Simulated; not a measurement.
Theory: DFT PBE, scalar-relativistic, plane waves, PAW. Cutoff 420 eV, Γ-centred meshes of about 0.25 Å⁻¹ or finer for metals and 0.3 Å⁻¹ for insulators (2π included), Gaussian smearing. No spin polarisation.

These are static total energies at zero pressure.

Two relaxed structures of Sc₃S₅:

A.

Space group Cmcm (No. 63). a = 5.136 Å, b = 12.624 Å, c = 11.476 Å, α = 90.00°, β = 90.00°, γ = 90.00°
```csv
atom,site,symmetry,x,y,z
Sc,8f,m..,0.5000,0.3448,0.4406
Sc,4c,m2m,0.0000,0.2034,0.2500
S,8f,m..,0.0000,0.0340,0.3727
S,8f,m..,0.0000,0.3200,0.4303
S,4c,m2m,0.5000,0.2405,0.2500
```

B.

Space group C2/m (No. 12). a = 11.713 Å, b = 5.121 Å, c = 8.082 Å, α = 90.00°, β = 132.78°, γ = 90.00°
```tsv
atom	site	symmetry	x	y	z
Sc	2a	2/m	0.0000	0.0000	0.0000
Sc	4i	m	0.1952	0.0000	0.6068
S	4i	m	0.7818	0.5000	0.3808
S	4i	m	0.9215	0.0000	0.2244
S	2b	2/m	0.0000	0.5000	0.0000
```

**Question.** Which is lower in energy, and by how much?

**Answer.** A is lower, by 34 meV/atom. A has space group Cmcm (No. 63), 23.3 Å³/atom and no gap on its mesh; B has space group C2/m (No. 12), 22.2 Å³/atom and no gap. Counting S atoms around Sc (those within 1.25 times the shortest such distance or 1.15 times the sum of covalent radii, 1.27 where that leaves under three), A and B both have Sc 6. The lower one is the more open, so pressure narrows the difference. Both come from trial cells of a structure search.

In C2/m an odd number of electrons in the primitive cell allows no gap without spin; a larger cell or a magnetic state could open one. A magnetic state wasn't ruled out in cells without spin, among them Cmcm. Trial moments fell under 0.15 μB along the way in Cmcm and C2/m; another start might hold them. Cells relaxed within their symmetry can be saddle points.

Wall time of the runs with 8 to 16 atoms in the input, where recorded: PBE single point (2 runs), 45 s to 1.9 min each; PBE cell relaxation (2 runs), 4 to 8.7 min each. They ran on one thread of Arm Neoverse V1. Launch command: `dft run input.yaml --threads 1 --pin off --max-ram 2560MiB --backend cpu --events-out ev --progress --plain --runs-dir out`. The times give a sense of scale, and aren't a controlled comparison. The hosts were shared with other jobs. The program was a development build.
